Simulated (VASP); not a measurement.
Crystal: PrS2.

```
Pr S
1.0
     0.00000    3.23563    3.23563
     3.23563    0.00000    3.23563
     3.23563    3.23563    0.00000
Pr S
1 2
Direct
  0.00000 0.00000 0.00000
  0.25000 0.25000 0.25000
  0.75000 0.75000 0.75000
```

The cell comes from a database or a generator and needn't be the stable form of this composition.

Base run:

```yaml
Program: VASP 6.6.1
Functional: LDA
Potentials_or_basis: VASP PAW PBE potentials, release 64 (Pr, S)
Cutoff: 520 eV
k_mesh: 5 × 5 × 5
Occupations: gaussian, width 0.05 eV
Spin: collinear spin, ferromagnetic start
Starting_moments: "[2.0, 0.0, 0.0] μB"
Hubbard_terms: Pr f U = 4 eV
```

Its results: band gap on the k mesh none (metal or under the smearing width); pressure 0.7 GPa; net moment 1.41 μB per cell; site moments Pr +1.75; S -0.14 μB.

Problem. The run is repeated on the same cell with these changes: functional from LDA to PBE; hubbard terms from Pr f U = 4 eV to Pr f U = 5 eV. What comes out?

Solution. Band gap on the k mesh none (metal or under the smearing width); pressure 7.4 GPa; net moment 1.47 μB per cell; site moments Pr +1.83; S -0.17 μB.

Several settings changed at once, so the effect can't be laid on one alone.

Caveats: the magnetic or orbital state may not be the lowest; spin-orbit coupling is left out, which moves the levels of the heavy elements; the PAW data sets were made with another functional, which shifts forces and pressure a little (some runs).

Wall time of the runs with 3 atoms in the input: LDA+U single point, 97 s; PBE+U single point, 2.8 min. They ran on one MPI rank of Intel Xeon Platinum 8559C (Emerald Rapids). Launch command: `mpirun -np 1 vasp_std > vasp.out`. This isn't a like-for-like benchmark. The hosts were shared, so the times are rough.
